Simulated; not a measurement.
Method: DFT PBE+D3(BJ), scalar-relativistic, plane waves, PAW. All cells share a 420 eV cutoff and Γ-centred k meshes spaced at most about 0.3 Å⁻¹ (about 0.25 or finer for metals, 2π included). No spin polarisation in the final relaxations.

Temperature and zero-point effects are left out.

Two forms of HCl4 were relaxed alike.

1.

Space group I-43m (No. 217). a = 5.764 Å, b = 5.764 Å, c = 5.764 Å, α = 90.00°, β = 90.00°, γ = 90.00°
```
atom  site  symmetry       x       y       z
   H    2a      -43m  0.0000  0.0000  0.0000
  Cl    8c       .3m  0.1884  0.1884  0.1884
```

2.

Space group P-43m (No. 215). a = 4.448 Å, b = 4.448 Å, c = 4.448 Å, α = 90.00°, β = 90.00°, γ = 90.00°
| atom | site | symmetry | x | y | z |
| --- | --- | --- | --- | --- | --- |
| H | 1a | -43m | 0.0000 | 0.0000 | 0.0000 |
| Cl | 4e | .3m | 0.2451 | 0.2451 | 0.2451 |

Question: Which would you expect to be lower, and how large is the difference?

Answer: They are level within the accuracy (2 meV/atom apart, with cell 2 the lower in these runs). Cell 1 has space group I-43m (No. 217), 19.1 Å³/atom and no gap on its mesh; cell 2 has space group P-43m (No. 215), 17.6 Å³/atom and no gap. Even the lower one lies +0.41 eV/atom against the reference forms of the elements (uncorrected), so neither is stable at this level. In cell 1, H is surrounded by 4 Cl at 1.88 Å; Cl has 1 H at 1.88 Å. In cell 2, H has 4 Cl at 1.89 Å; Cl is surrounded by 1 H at 1.89 Å. Both come from invented guesses. A third cell relaxed alike, in I4/mmm, lies 168 meV/atom below the lower of the two.

The k mesh leaves some 4 meV/atom of noise in the energy of each metallic cell. In I-43m, P-43m an odd number of electrons in the primitive cell allows no gap without spin; a larger cell or a magnetic state could open one. With hydrogen, zero-point motion can shift such differences by 10 meV/atom or more. A magnetic state wasn't ruled out in cells without spin, among them I-43m, P-43m. Cells relaxed within their symmetry can be saddle points.

Cost: 3 of the runs behind this (PBE+D3(BJ) cell relaxation; inputs of 5 atoms) took 43 to 73 s of wall time each, on one thread of Intel Xeon at 2.5 GHz (Skylake/Cascade Lake). Launch command: `dft run input.yaml --threads 1 --pin off --max-ram 2560MiB --backend cpu --events-out ev --progress --plain --runs-dir out`. The hosts were shared with other jobs. The program was a development build.
